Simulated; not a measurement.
Computed with an electronic-structure code, DFT PBE, scalar-relativistic, plane waves, PAW. All cells share a 420 eV cutoff and Γ-centred k meshes spaced about 0.3 Å⁻¹ or finer (0.25 for metals, 2π included). No spin polarisation.

Relaxed structures of Li₄SiN₂, with energies over the first row. Coordination counts Li or Si atoms around N (for each partner element, those within 1.25 times its shortest distance or 1.15 times the sum of covalent radii, where it is the nearest in units of that sum or under 1.3; a plus sign parts groups by distance over the sum of covalent radii; a slash parts the counts of unlike sites).

```tsv
#	form	sites	V (Å³/atom)	coordination	ΔE (meV/atom)
1	Cm	Li 2a, 2a, 2a, 2a; Si 2a; N 2a, 2a	14.0	N 6/6+1	0
2	C2/m	Li 4i, 4i; Si 2d; N 4i	12.1	N 7	93
3	Imm2	Li 4d, 4d; Si 2a; N 4d	12.9	N 6	108
4	I4_1/amd	Li 8e, 8e; Si 4a; N 8e	10.5	N 4	116
```

A further structure, relaxed alike:

```cif
data_structure
_symmetry_space_group_name_H-M 'P 1'
_symmetry_Int_Tables_number 1
_cell_length_a 6.5169
_cell_length_b 6.5169
_cell_length_c 6.5169
_cell_angle_alpha 32.053
_cell_angle_beta 32.053
_cell_angle_gamma 32.053
_cell_volume 69.27
loop_
_atom_site_label
_atom_site_type_symbol
_atom_site_fract_x
_atom_site_fract_y
_atom_site_fract_z
_atom_site_occupancy
Li1 Li 0.20280 0.20280 0.20280 1
Li2 Li 0.40939 0.40939 0.40939 1
Li3 Li 0.79721 0.79721 0.79721 1
Li4 Li 0.59061 0.59061 0.59061 1
Si1 Si 0.00000 0.00000 0.00000 1
N1 N 0.09393 0.09393 0.09393 1
N2 N 0.90607 0.90607 0.90607 1
```

**Question.** Where does it fall in the ranking, and at what energy?

**Answer.** It falls between rows 1 and 2, 52 meV/atom above row 1, with space group R-3m (No. 166) and 9.9 Å³/atom. Counting Li or Si atoms around N, this cell has N 8 and row 1 has N 6/6+1. Li on its first site has 1 N at 2.02 Å, 3 N at 2.19 Å, 3 Li at 2.31 Å and 3 Li at 2.47 Å; Li on its second site is surrounded by 3 N at 2.10 Å, 3 Li at 2.31 Å and 3 Si at 2.51 Å; Si has 2 N at 1.74 Å and 6 Li at 2.51 Å; N is surrounded by 1 Si at 1.74 Å and 7 Li at 2.02–2.19 Å.

The k mesh leaves some 4 meV/atom of noise in the energy of each metallic cell. Trial moments fell under 0.15 μB along the way in Cm, C2/m and I4_1/amd; another start might hold them. With atoms moved at random, row 2 (by 115 meV/atom) and the further cell (by 132 meV/atom) fell into a lower structure. Row 1, row 3 and row 4 had no clear such test and can be saddle points.

Wall times with 7 to 14 atoms in the input, where recorded: PBE single point (6 runs), 9.6 to 43 s each; PBE cell relaxation (5 runs), 30 s to 7.6 min each. They ran on one thread of Intel Xeon 6975P-C (Granite Rapids). Launch command: `dft run input.yaml --threads 1 --pin off --max-ram 2560MiB --backend cpu --events-out ev --progress --plain --runs-dir out`. The times give a sense of scale, and aren't a controlled comparison. The hosts were shared, so the times are rough. The program was a development build.
